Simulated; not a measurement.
# Structure optimisation: scandium, fcc

Computed with an electronic-structure code, DFT, PBE, plane waves (420 eV) with PAW, scalar-relativistic.

k-point mesh 12×12×12, Fermi-Dirac smearing 0.05 eV, starting moments 1.00 μB. Cell and atoms relax.

Starting structure:

```xyz
1
Lattice="0.0000 2.3209 2.3209 2.3209 0.0000 2.3209 2.3209 2.3209 0.0000" Properties=species:S:1:pos:R:3 pbc="T T T"
Sc    0.0000    0.0000    0.0000
```

Task: What cell does the relaxation end in?

Result: Fm-3m with a = 4.621 Å; 24.67 Å³ per atom against 25.00 at the start (-1.3 %).

Task: How much energy does the relaxation gain?

Result: 0.7 meV per atom.

Path of the relaxation (the plane waves are chosen anew near the end, which can shift the energy a little):

```json
{"step": "0", "E − E(final) (meV/atom)": "0.70", "V (Å³/atom)": "25.002", "P (GPa)": "-0.67", "max force (eV/Å)": "0.000"}
{"step": "1", "E − E(final) (meV/atom)": "-0.04", "V (Å³/atom)": "24.647", "P (GPa)": "0.06", "max force (eV/Å)": "0.000"}
{"step": "2", "E − E(final) (meV/atom)": "-0.04", "V (Å³/atom)": "24.674", "P (GPa)": "0.00", "max force (eV/Å)": "0.000"}
{"step": "3", "E − E(final) (meV/atom)": "0.00", "V (Å³/atom)": "24.674", "P (GPa)": "0.00", "max force (eV/Å)": "0.000"}
```

Task: Which magnetic state does it end in?

Result: non-magnetic.

Cost: a run of the PBE relaxation behind this took 4.4 s (wall time) on 2 threads of Arm Neoverse V2, with a peak memory of 0.29 GiB. Launch command: `dft run input.yaml --threads 2 --pin off --max-ram 6144MiB --backend cpu --events-out ev --progress --plain --runs-dir out`. The host was shared, so the time is rough. The program was a development build.
